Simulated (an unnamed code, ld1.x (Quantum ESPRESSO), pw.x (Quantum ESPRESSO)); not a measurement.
**Cs: does the ultrasoft potential hold in the solid?**

caesium, ultrasoft, made with ld1.x (Quantum ESPRESSO) 7.5 (PBE, scalar-relativistic). Core [Kr] 4d10, reference 5s2 5p6 5d0 6s0.5 6p0.5. Waves: 5s (bound): rcut 3.00, rcutus 3.60 bohr; 6s (bound): rcut 3.00, rcutus 3.60 bohr; 5p (bound): rcut 2.75, rcutus 3.60 bohr; 6p (bound): rcut 2.75, rcutus 3.60 bohr; 5d (bound, empty): rcut 4.00, rcutus 4.65 bohr; 5d channel at 2.85 Ry: rcut 4.00, rcutus 4.65 bohr. Local part: all-electron potential smoothed inside 4.10 bohr (lloc = -2). Core correction: a·sin(br)/r model core inside 1.90 bohr. Augmentation charge: PSQ, inside the norm-conserving radii.

Crystal test: sc Cs in pw.x 7.5, no spin, 8³ k-points, Fermi–Dirac smearing 0.01 Ry, cutoffs 40/320 Ry. The reference is all-electron LAPW (unnamed code) with the same functional, mesh and smearing; V0 and B0 come from Birch–Murnaghan fits to the pressures at five volumes. Errors are pseudo minus all-electron; Δ is the rms difference of the E(V) curves that follow from these fits, minima aligned, over ±6 % about the mean V0. Mesh and smearing are coarse, so the numbers serve the comparison and aren't converged zero-temperature values; the lattice is a test structure that the element need not adopt.

```
V (Å³/atom)  P all-electron (GPa)  P pseudo (GPa)
    121.191                  0.08            0.14
    124.380                  0.04            0.09
    127.569                 -0.00            0.05
    130.758                 -0.03            0.01
    133.947                 -0.06           -0.03
```

All-electron: a0 = 5.034 Å (V0 = 127.56 Å³/atom), B0 = 1.4 GPa.

Pseudopotential: mean pressure error (GPa): +0.05; a0 (Å): 5.085; a0 error (%): +1.01; B0 error (%): +6.7; Δ (meV/atom): 1.3. This is a poor potential for the solid. Atomic configuration tests: test run stopped at test 1 of 7 (negative rho).

**Question.** At the middle volume, how do free energy and pressure move when the wave cutoff is lowered (ecutrho held at 320 Ry)?

**Answer.**

| cutoff (Ry) | shift of F (meV/atom) | shift of P (GPa) |
| --- | --- | --- |
| 18 | +0.5 | -0.00 |
| 24 | +0.2 | -0.00 |
| 32 | +0.0 | +0.00 |

Input at the middle volume:

```
&control
  calculation='scf', prefix='x', pseudo_dir='./', outdir='./tmp', tstress=.true., disk_io='none'
/
&system
  ibrav=0, nat=1, ntyp=1, ecutwfc=40, ecutrho=320, nbnd=12,
  occupations='smearing', smearing='fd', degauss=0.01
/
&electrons
  conv_thr=1e-09, mixing_beta=0.4, electron_maxstep=70
/
ATOMIC_SPECIES
Cs 1.0 Cs.UPF
CELL_PARAMETERS angstrom
  5.03402132 0.00000000 0.00000000
  0.00000000 5.03402132 0.00000000
  0.00000000 0.00000000 5.03402132
ATOMIC_POSITIONS crystal
Cs 0.0000 0.0000 0.0000
K_POINTS automatic
8 8 8 0 0 0
```

```bash
pw.x < Cs.scf.in > Cs.scf.out
```

Lines of the output:

```
Message from routine setup:
     using ibrav=0 with symmetry is DISCOURAGED, use correct ibrav instead
     lattice parameter (alat)  =       9.5129  a.u.
     unit-cell volume          =     860.8783 (a.u.)^3
     number of electrons       =         9.00
     number of Kohn-Sham states=           12
     kinetic-energy cutoff     =      40.0000  Ry
     charge density cutoff     =     320.0000  Ry
     scf convergence threshold =      1.0E-09
     Exchange-correlation= PBE
     number of k points=    35  Fermi-Dirac smearing, width (Ry)=  0.0100
     iteration #  1     ecut=    40.00 Ry     beta= 0.40
     c_bands:  1 eigenvalues not converged
     total energy              =     -41.54494986 Ry
     estimated scf accuracy    <       0.01205974 Ry
     iteration #  2     ecut=    40.00 Ry     beta= 0.40
     total energy              =     -41.54490435 Ry
     estimated scf accuracy    <       0.00170201 Ry
     iteration #  3     ecut=    40.00 Ry     beta= 0.40
     total energy              =     -41.54622076 Ry
     estimated scf accuracy    <       0.00030738 Ry
     iteration #  4     ecut=    40.00 Ry     beta= 0.40
     c_bands:  1 eigenvalues not converged
     total energy              =     -41.54560391 Ry
     estimated scf accuracy    <       0.00223698 Ry
     iteration #  5     ecut=    40.00 Ry     beta= 0.40
     total energy              =     -41.54579726 Ry
     estimated scf accuracy    <       0.00015600 Ry
     iteration #  6     ecut=    40.00 Ry     beta= 0.40
     c_bands:  1 eigenvalues not converged
     total energy              =     -41.54604079 Ry
     estimated scf accuracy    <       0.00011616 Ry
     iteration #  7     ecut=    40.00 Ry     beta= 0.40
     total energy              =     -41.54565201 Ry
     estimated scf accuracy    <       0.00075197 Ry
     iteration #  8     ecut=    40.00 Ry     beta= 0.40
     total energy              =     -41.54580281 Ry
     estimated scf accuracy    <       0.00000190 Ry
     [... 9 iterations left out ...]
     iteration # 18     ecut=    40.00 Ry     beta= 0.40
     total energy              =     -41.54580827 Ry
     estimated scf accuracy    <       0.00000018 Ry
     iteration # 19     ecut=    40.00 Ry     beta= 0.40
     total energy              =     -41.54580880 Ry
     estimated scf accuracy    <       0.00000160 Ry
     iteration # 20     ecut=    40.00 Ry     beta= 0.40
     total energy              =     -41.54580863 Ry
     estimated scf accuracy    <       0.00000193 Ry
     iteration # 21     ecut=    40.00 Ry     beta= 0.40
     total energy              =     -41.54580813 Ry
     estimated scf accuracy    <       0.00000162 Ry
     iteration # 22     ecut=    40.00 Ry     beta= 0.40
     total energy              =     -41.54580785 Ry
     estimated scf accuracy    <       0.00000052 Ry
     iteration # 23     ecut=    40.00 Ry     beta= 0.40
     total energy              =     -41.54580806 Ry
     estimated scf accuracy    <       0.00000013 Ry
     iteration # 24     ecut=    40.00 Ry     beta= 0.40
     total energy              =     -41.54580806 Ry
     estimated scf accuracy    <       0.00000001 Ry
     iteration # 25     ecut=    40.00 Ry     beta= 0.40
     the Fermi energy is     1.8125 ev
!    total energy              =     -41.54580807 Ry
     estimated scf accuracy    <          2.5E-10 Ry
     smearing contrib. (-TS)   =      -0.00522316 Ry
     The total energy is F=E-TS. E is the sum of the following terms:
     one-electron contribution =     -21.46778493 Ry
     hartree contribution      =      11.32695348 Ry
     xc contribution           =      -7.24091924 Ry
     ewald contribution        =     -24.15883421 Ry
     convergence has been achieved in  25 iterations
          total   stress  (Ry/bohr**3)                   (kbar)     P=        0.48
     Message from routine punch:
     Nothing written, as per user request (disk_io='none')
```

The run at the middle volume (35 k-points, 25 iterations) took about 73 s on one core of a shared host (Neoverse-V2, 96 threads, 742 GiB, load 69).
